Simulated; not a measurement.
# LiRhC (P3m1): convergence with smearing width

Aim: find how far smearing width must go before the results for LiRhC settle, at PBE. This setting moves, with any that are tied to it; all else stays.

All numbers are computed with an electronic-structure code; they aren't measurements. Logs are shortened: lines on timing, memory, paths and dates and some standing lists are left out, and cuts for length are marked.

**1. Starting point**

The structure is trigonal, space group P3m1 (No. 156). The conventional cell has a = 2.990 Å, b = 2.990 Å, c = 5.212 Å, α = 90.00°, β = 90.00°, γ = 120.00°. Around Li (site symmetry 3m) lie 3 C at 2.06 Å and 3 Rh at 2.22 Å. Rh (site symmetry 3m) is surrounded by 3 Li at 2.22 Å. C (site symmetry 3m) has 3 Li at 2.06 Å as nearest neighbours.

The cell was built by a generator and needn't be a form met in nature.

**2. With smearing width 0.3 eV**

input.yaml

```yaml
crystal:
  lattice:
    - [2.99010482, 0.0, 0.0]
    - [-1.49505241, 2.58950674, 0.0]
    - [0.0, 0.0, 5.21155664]
  atoms:
    - { symbol: Li, position: [0.0, 0.0, 0.98176569] }
    - { symbol: Rh, position: [0.66666667, 0.33333333, 0.25071499] }
    - { symbol: C, position: [0.33333333, 0.66666667, 0.7675193] }
hamiltonian:
  xc: pbe
  pseudopotentials: { kind: nc_fr, accuracy: standard }
magnetization:
  noncollinear: true
  spin_orbit: true
kpoints:
  mp_grid: { grid: [9, 9, 5] }
scf:
  occupations: { method: gaussian, width: 0.3 }
output:
  forces: true
  stress: true
  eigenvalues: true
```

Potentials or basis: PseudoDojo standard (PBE files).

Launch:

```console
> dft run input.yaml --threads 2 --pin off --max-ram 5632MiB --backend cpu --events-out ev --progress --plain --runs-dir out
```

It took 22 s on 2 threads of Arm Neoverse V2, shared host; peak memory 0.74 GiB.

Results:

| Item | Value |
| --- | --- |
| Free energy | -3544.9831 eV |
| Pressure | -6.3 GPa |
| Largest force | 2.390 eV/Å |
| Band gap on the k mesh | none (metal or under the smearing width) |

**3. With smearing width 0.2 eV**

Changes to input.yaml since step 2:

```diff
@@ -18,3 +18,3 @@
 scf:
-  occupations: { method: gaussian, width: 0.3 }
+  occupations: { method: gaussian, width: 0.2 }
 output:
```

Potentials or basis: PseudoDojo standard (PBE files).

Launch:

```console
> dft run input.yaml --threads 2 --pin off --max-ram 5632MiB --backend cpu --events-out ev --progress --plain --runs-dir out
```

Wall time 23 s (2 threads of Arm Neoverse V2, shared host); peak memory 0.75 GiB.

Results:

```yaml
Free_energy: -3544.9469 eV
Pressure: -6.4 GPa
Largest_force: 2.376 eV/Å
Band_gap_on_the_k_mesh: none (metal or under the smearing width)
```

**4. With smearing width 0.15 eV**

Changes to input.yaml since step 3:

```diff
@@ -18,3 +18,3 @@
 scf:
-  occupations: { method: gaussian, width: 0.2 }
+  occupations: { method: gaussian, width: 0.15 }
 output:
```

Launch:

```console
> dft run input.yaml --threads 2 --pin off --max-ram 5632MiB --backend cpu --events-out ev --progress --plain --runs-dir out
```

Run time: 23 s. Hardware: 2 threads of Arm Neoverse V2, shared host; peak memory 0.75 GiB.

What came out:

| Item | Value |
| --- | --- |
| Free energy | -3544.9331 eV |
| Pressure | -6.5 GPa |
| Largest force | 2.369 eV/Å |
| Band gap on the k mesh | none (metal or under the smearing width) |

**5. With smearing width 0.1 eV**

Changes to input.yaml since step 4:

```diff
@@ -18,3 +18,3 @@
 scf:
-  occupations: { method: gaussian, width: 0.15 }
+  occupations: { method: gaussian, width: 0.1 }
 output:
```

Launch:

```console
> dft run input.yaml --threads 2 --pin off --max-ram 5632MiB --backend cpu --events-out ev --progress --plain --runs-dir out
```

It took 23 s on 2 threads of Arm Neoverse V2, shared host; peak memory 0.74 GiB.

What came out:

- Free energy: -3544.9219 eV
- Pressure: -6.5 GPa
- Largest force: 2.362 eV/Å
- Band gap on the k mesh: none (metal or under the smearing width)

**6. With smearing width 0.05 eV**

Changes to input.yaml since step 5:

```diff
@@ -18,3 +18,3 @@
 scf:
-  occupations: { method: gaussian, width: 0.1 }
+  occupations: { method: gaussian, width: 0.05 }
 output:
```

Potentials or basis: PseudoDojo standard (PBE files).

Launch:

```console
> dft run input.yaml --threads 2 --pin off --max-ram 5632MiB --backend cpu --events-out ev --progress --plain --runs-dir out
```

It took 23 s on 2 threads of Arm Neoverse V2, shared host; peak memory 0.74 GiB.

The run converged. Its results:

- Free energy: -3544.9136 eV
- Pressure: -6.5 GPa
- Largest force: 2.353 eV/Å
- Band gap on the k mesh: none (metal or under the smearing width)

**7. With smearing width 0.025 eV**

Changes to input.yaml since step 6:

```diff
@@ -18,3 +18,3 @@
 scf:
-  occupations: { method: gaussian, width: 0.05 }
+  occupations: { method: gaussian, width: 0.025 }
 output:
```

Launch:

```console
> dft run input.yaml --threads 2 --pin off --max-ram 5632MiB --backend cpu --events-out ev --progress --plain --runs-dir out
```

Wall time 23 s (2 threads of Arm Neoverse V2, shared host); peak memory 0.75 GiB.

Results (log left out):

* Free energy: -3544.9110 eV
* Pressure: -6.5 GPa
* Largest force: 2.349 eV/Å
* Band gap on the k mesh: none (metal or under the smearing width)

**8. With smearing width 0.01 eV**

Changes to input.yaml since step 7:

```diff
@@ -18,3 +18,3 @@
 scf:
-  occupations: { method: gaussian, width: 0.025 }
+  occupations: { method: gaussian, width: 0.01 }
 output:
```

Launch:

```console
> dft run input.yaml --threads 2 --pin off --max-ram 5632MiB --backend cpu --events-out ev --progress --plain --runs-dir out
```

It took 24 s on 2 threads of Arm Neoverse V2, shared host; peak memory 0.75 GiB.

The run converged. Its results:

* Free energy: -3544.9101 eV
* Pressure: -6.5 GPa
* Largest force: 2.348 eV/Å
* Band gap on the k mesh: none (metal or under the smearing width)

**9. With smearing width 0.005 eV**

Changes to input.yaml since step 8:

```diff
@@ -18,3 +18,3 @@
 scf:
-  occupations: { method: gaussian, width: 0.01 }
+  occupations: { method: gaussian, width: 0.005 }
 output:
```

Potentials or basis: PseudoDojo standard (PBE files).

Launch:

```console
> dft run input.yaml --threads 2 --pin off --max-ram 5632MiB --backend cpu --events-out ev --progress --plain --runs-dir out
```

What it wrote:

```text
Warning: RAYON_NUM_THREADS=2 ignored (pool sized by the plan → 2); use --threads N
Engine: dft, aarch64-unknown-linux-gnu
Pseudopotentials: kind: nc_fr
Pseudopotential: Li, nc_fr, valence charge 3, recommended cutoff 1006.821291 eV (normal), Li.nc_fr.paw (PseudoDojo's, or run here from an input of PseudoDojo's; its table is named by hamiltonian.pseudopotentials.accuracy)
Pseudopotential: Rh, nc_fr, valence charge 17, recommended cutoff 1197.300995 eV (normal), Rh.nc_fr.paw (PseudoDojo's, or run here from an input of PseudoDojo's; its table is named by hamiltonian.pseudopotentials.accuracy)
Pseudopotential: C, nc_fr, valence charge 4, recommended cutoff 1115.666836 eV (normal), C.nc_fr.paw (PseudoDojo's, or run here from an input of PseudoDojo's; its table is named by hamiltonian.pseudopotentials.accuracy)
Functional definition: PBE
  parameter kappa = 0.804
  parameter beta = 0.06672455060314922
  exchange = pbe_x(kappa = kappa, mu = beta*pi^2/3)
  correlation = pbe_c(beta = beta)
non-collinear run that drives no moment, with spin-orbit: no starting moment large enough to seed its density (crystal.atoms[].spin), no starting occupations that ask for one, no magnetisation constraint and no magnetic field, so the semilocal B_xc is pinned to zero
Crystal: 3 atoms, lattice volume = 40.353 Å³
Basis set: ecut = 1197.300995 eV, 3839 PW (Γ), exchange–correlation on 72×72×120 points (8 copies of the dense FFT grid, shifted against one another)
Bands: 32, of which v1, the nominal top of the filled ones, is band 24 counted from 1 (23 counted from 0)
Symmetry: 6 space group operations + 6 with time reversal
Magnetic group: BNS 156.50 (UNI 1280), of the structure as read, at distance tolerance 3.4e-5 Å
k-points: 50 of 405 (time reversal used)
Projection manifold: j_resolved (fully-relativistic pseudo-atomic orbitals)
Non-local potential: Li, projectors of the file, l = 0: 2, l = 1: 4
Non-local potential: Rh, projectors of the file, l = 0: 2, l = 1: 4, l = 2: 4
Non-local potential: C, projectors of the file, l = 0: 2, l = 1: 4
Initial density: superposition of atomic densities (chi_scale 0.1, normalization cell, long waves kept (reshape's long-wave potential 0.02 eV rms))
Initial wavefunctions: pseudopotential atomic-orbital guess
Functional: x = pbe(κ = 0.804, μ = 0.2195149727645171), c = pbe(β = 0.06672455060314922)
SCF iter   1: F=—  HF=-3546.543238 eV  |F-HF|=—  |Δ(HF+E_count)|=         —  Δρ=9.16e-2  dr2=7.82e0  dr2_m=0.00e0 (ungated)  ethr=3.10e-3  |M|=0.00e0 ∫|m|=0.00e0 μB  |m|>n=0.0e0 m-floor=0.0e0 τ_xc=0.0e0  β_m=0.30  ⟨swp⟩=9.9  Hψ=9990  notcnv=0
preconditioner: auto → none  [insulator: Δε(μ)=0.011 eV  Ē_g=5.605 eV  σ=0.005 eV  W_gap=0.81  n_scr=10 (ndim 8)  ℏωp=21.9 eV  f_vac=0.000  D(μ)=2.43/eV (n_scr^D=22)  ε∞_Penn≈16.2]
SCF iter   2: F=—  HF=-3546.377830 eV  |F-HF|=—  |Δ(HF+E_count)|=   1.65e-1  Δρ=1.25e-1  dr2=1.66e1  dr2_m=0.00e0 (ungated)  ethr=3.10e-3  |M|=0.00e0 ∫|m|=0.00e0 μB  |m|>n=0.0e0 m-floor=0.0e0 τ_xc=0.0e0  β_m=0.24  ⟨swp⟩=4.7  Hψ=4762  notcnv=0  defer=110
preconditioner: auto → Kerker (q_TF=auto, 2.502 Å⁻¹)  [metal: Δε(μ)=0.005 eV  Ē_g=6.223 eV  σ=0.005 eV  W_gap=0.48  n_scr=10 (ndim 8)  ℏωp=21.9 eV  f_vac=0.000  D(μ)=3.64/eV (n_scr^D=36)]
spin=Noncollinear: Kerker preconditioning applied to the charge; magnetization (m_x, m_y, m_z) channels mix plain (no charge-response kernel on spin).
SCF iter   3: F=—  HF=-3545.241106 eV  |F-HF|=—  |Δ(HF+E_count)|=    1.14e0  Δρ=3.74e-2  dr2=1.52e0  dr2_m=0.00e0 (ungated)  ethr=3.10e-3  |M|=0.00e0 ∫|m|=0.00e0 μB  |m|>n=0.0e0 m-floor=0.0e0 τ_xc=0.0e0  β_m=0.46  ⟨swp⟩=3.4  Hψ=3361  notcnv=0  defer=122
SCF iter   4: F=—  HF=-3544.997740 eV  |F-HF|=—  |Δ(HF+E_count)|=   2.43e-1  Δρ=4.09e-2  dr2=1.37e0  dr2_m=0.00e0 (ungated)  ethr=3.10e-3  |M|=0.00e0 ∫|m|=0.00e0 μB  |m|>n=0.0e0 m-floor=0.0e0 τ_xc=0.0e0  β_m=0.56  ⟨swp⟩=3.1  Hψ=3052  notcnv=0  defer=122
SCF iter   5: F=—  HF=-3544.919081 eV  |F-HF|=—  |Δ(HF+E_count)|=   7.87e-2  Δρ=6.02e-3  dr2=5.46e-2  dr2_m=0.00e0 (ungated)  ethr=3.10e-3  |M|=0.00e0 ∫|m|=0.00e0 μB  |m|>n=0.0e0 m-floor=0.0e0 τ_xc=0.0e0  β_m=0.62  ⟨swp⟩=1.5  Hψ=1534  notcnv=0  defer=122
SCF iter   6: F=—  HF=-3544.913201 eV  |F-HF|=—  |Δ(HF+E_count)|=   5.88e-3  Δρ=5.05e-3  dr2=3.75e-2  dr2_m=0.00e0 (ungated)  ethr=2.27e-4  |M|=0.00e0 ∫|m|=0.00e0 μB  |m|>n=0.0e0 m-floor=0.0e0 τ_xc=0.0e0  β_m=0.68  ⟨swp⟩=2.0  Hψ=2043  notcnv=0  defer=122
SCF iter   7: F=—  HF=-3544.910581 eV  |F-HF|=—  |Δ(HF+E_count)|=   2.62e-3  Δρ=2.65e-3  dr2=8.34e-3  dr2_m=0.00e0 (ungated)  ethr=1.56e-4  |M|=0.00e0 ∫|m|=0.00e0 μB  |m|>n=0.0e0 m-floor=0.0e0 τ_xc=0.0e0  β_m=0.75  ⟨swp⟩=1.0  Hψ=1478  notcnv=0  defer=122
SCF iter   8: F=—  HF=-3544.910126 eV  |F-HF|=—  |Δ(HF+E_count)|=   4.55e-4  Δρ=6.86e-4  dr2=4.12e-4  dr2_m=0.00e0 (ungated)  ethr=3.47e-5  |M|=0.00e0 ∫|m|=0.00e0 μB  |m|>n=0.0e0 m-floor=0.0e0 τ_xc=0.0e0  β_m=0.72  ⟨swp⟩=1.0  Hψ=1488  notcnv=0  defer=122
SCF iter   9: F=—  HF=-3544.910097 eV  |F-HF|=—  |Δ(HF+E_count)|=   2.86e-5  Δρ=3.10e-4  dr2=8.57e-5  dr2_m=0.00e0 (ungated)  ethr=1.72e-6  |M|=0.00e0 ∫|m|=0.00e0 μB  |m|>n=0.0e0 m-floor=0.0e0 τ_xc=0.0e0  β_m=0.83  ⟨swp⟩=2.3  Hψ=2218  notcnv=0  defer=122
SCF iter  10: F=—  HF=-3544.910003 eV  |F-HF|=—  |Δ(HF+E_count)|=   9.44e-5  Δρ=9.81e-5  dr2=8.93e-6  dr2_m=0.00e0 (ungated)  ethr=3.57e-7  |M|=0.00e0 ∫|m|=0.00e0 μB  |m|>n=0.0e0 m-floor=0.0e0 τ_xc=0.0e0  β_m=0.83  ⟨swp⟩=1.0  Hψ=1538  notcnv=0  defer=122
SCF iter  11: F=—  HF=-3544.910003 eV  |F-HF|=—  |Δ(HF+E_count)|=   2.38e-7  Δρ=3.57e-5  dr2=1.30e-6  dr2_m=0.00e0 (ungated)  ethr=3.72e-8  |M|=0.00e0 ∫|m|=0.00e0 μB  |m|>n=0.0e0 m-floor=0.0e0 τ_xc=0.0e0  β_m=0.87  ⟨swp⟩=1.1  Hψ=1487  notcnv=0  defer=122
SCF iter  12: F=-3544.910003 eV  HF=-3544.910003 eV  |F-HF|=2.85e-8  |Δ(HF+E_count)|=   6.04e-9  Δρ=9.32e-6  dr2=4.01e-8  dr2_m=0.00e0 (ungated)  ethr=4.17e-10  |M|=0.00e0 ∫|m|=0.00e0 μB  |m|>n=0.0e0 m-floor=0.0e0 τ_xc=0.0e0  ⟨swp⟩=13.4  Hψ=10099  notcnv=0
SCF 1 converged in 12 iterations: F = -3544.910003 eV  dr2 = 4.01e-8
SCF converged after 12 iterations
Magnetization: |M| = 0.0000 μB,  M = (+0.0000, +0.0000, +0.0000) μB
Absolute magnetization: 0.0000 μB (∫|m|)
  site 0: m = (+0.0000, +0.0000, +0.0000) μB, |m| = 0.0000 μB  (R = 0.85 Å)
  site 1: m = (+0.0000, +0.0000, +0.0000) μB, |m| = 0.0000 μB  (R = 0.92 Å)
  site 2: m = (+0.0000, +0.0000, +0.0000) μB, |m| = 0.0000 μB  (R = 0.85 Å)
Free energy (F): -3544.910003 eV
Harris-Foulkes:  -3544.910003 eV  (|F-HF|=2.85e-8)
Internal energy: -3544.909913 eV  (E = F + TS)
E sigma→0 (E₀):  -3544.909958 eV
Entropy (-TS):   -0.000090 eV (-0.030 meV/atom)
Fermi energy:    8.440311 eV
--- Per-component energies (eV) ---
  E_band       = -351.442608
  E_kinetic    = 1296.071501
  E_local      = -3282.794589  (includes V_loc(G=0)·N_el)
  E_nonlocal   = 66.155599
  E_hartree    = 1055.042159
  E_xc         = -612.586511
  E_vxc        = -540.954068  (∫ρ·V_xc dr)
  E_ewald      = -2066.798071
  E_smearing   = -0.000090  (= −TS)
  E_closure    = -0.000000  (closes the sum)
  Σ components = -3544.910003   (vs F -3544.910003, Δ=0.00e0)
--- Forces (eV/Å), atoms counted from 1 ---
  atom   1  Li     0.00000000    -0.00000000    -1.84663468
  atom   2  Rh     0.00000000     0.00000000     2.34665445
  atom   3  C     -0.00000000    -0.00000000    -0.50000062
  max |Σ_I F_I| component: 1.91e-5 eV/Å
--- Stress (GPa, compression-positive) ---
       -5.862830       0.000000       0.000000
        0.000000      -5.862830       0.000000
        0.000000       0.000000      -7.782347
  P = ⅓ Tr σ = -6.5027 GPa (-65.027 kbar)
--- Band table (eV; the first three rows and the last of 50) ---
  k-point 0: bands = ["-69.0901", "-69.0901", "-39.6521", "-39.6521", "-35.9046", "-35.9046", "-35.7459", "-35.7459", "-35.4330", "-35.4330", "-1.8173", "-1.8173", "4.4554", "4.4554", "6.5120", "6.5120", "6.6578", "6.6578", "6.9741", "6.9741", "8.0028", "8.0028", "8.2794", "8.2794", "8.3793", "8.3793", "10.6654", "10.6654", "10.6691", "10.6691", "16.2473", "16.2473"]
  k-point 1: bands = ["-69.0901", "-69.0901", "-39.6521", "-39.6521", "-35.9048", "-35.9048", "-35.7459", "-35.7459", "-35.4328", "-35.4328", "-1.7750", "-1.7750", "4.2125", "4.2125", "6.1839", "6.1839", "6.6617", "6.6636", "6.9801", "6.9801", "8.0772", "8.0772", "8.2667", "8.2716", "9.2646", "9.2646", "10.6632", "10.6632", "10.6666", "10.6707", "15.5213", "15.5213"]
  k-point 2: bands = ["-69.0901", "-69.0901", "-39.6521", "-39.6521", "-35.9051", "-35.9051", "-35.7459", "-35.7459", "-35.4324", "-35.4324", "-1.7032", "-1.7032", "3.8325", "3.8325", "5.9682", "5.9682", "6.6700", "6.6712", "6.9898", "6.9898", "8.0736", "8.0736", "8.2511", "8.2542", "10.6580", "10.6580", "10.6665", "10.6690", "10.8980", "10.8980", "13.9885", "13.9885"]
  k-point 49: bands = ["-69.0692", "-69.0692", "-39.7215", "-39.7136", "-36.0290", "-35.8889", "-35.8285", "-35.7487", "-35.5128", "-35.4600", "0.3074", "0.3106", "6.1212", "6.1670", "6.2516", "6.2867", "6.4183", "6.4325", "6.5999", "6.7214", "7.0342", "7.1153", "7.8732", "7.9980", "8.0265", "8.0971", "9.0697", "9.1482", "13.6598", "13.6600", "15.2004", "15.3286"]
```

Run time: 25 s. Hardware: 2 threads of Arm Neoverse V2, shared host; peak memory 0.74 GiB.

What came out:

* Free energy: -3544.9100 eV
* Pressure: -6.5 GPa
* Largest force: 2.347 eV/Å
* Band gap on the k mesh: none (metal or under the smearing width)

**10. The series at a glance**

```tsv
smearing width	energy less the tightest run, at zero smearing (meV/atom)	pressure (GPa)	largest force (eV/Å)	SCF cycles	CPU time (s)	peak memory (GiB)
0.3 eV	-3.18	-6.27	2.390	11	44	0.74
0.2 eV	-2.22	-6.41	2.376	11	45	0.75
0.15 eV	-1.50	-6.45	2.369	11	46	0.75
0.1 eV	-0.68	-6.47	2.362	11	46	0.74
0.05 eV	-0.15	-6.48	2.353	11	46	0.74
0.025 eV	-0.02	-6.49	2.349	10	46	0.75
0.01 eV	0.00	-6.50	2.348	12	48	0.75
0.005 eV	0.00	-6.50	2.347	12	50	0.74
```

Against the tightest run, the energy stays within 1 meV/atom from 0.1 eV on; the pressure stays within 0.1 GPa from 0.2 eV on; the largest force stays within 0.005 eV/Å from 0.025 eV on. Narrower smearing needs a denser k mesh, so at a fixed mesh the narrowest width isn't the most accurate. The tightest run that finished is the yardstick and may itself not be fully converged.

Caveats: forces of over 1 eV/Å show positions far from the minimum, so gaps and moduli don't describe the material at rest.
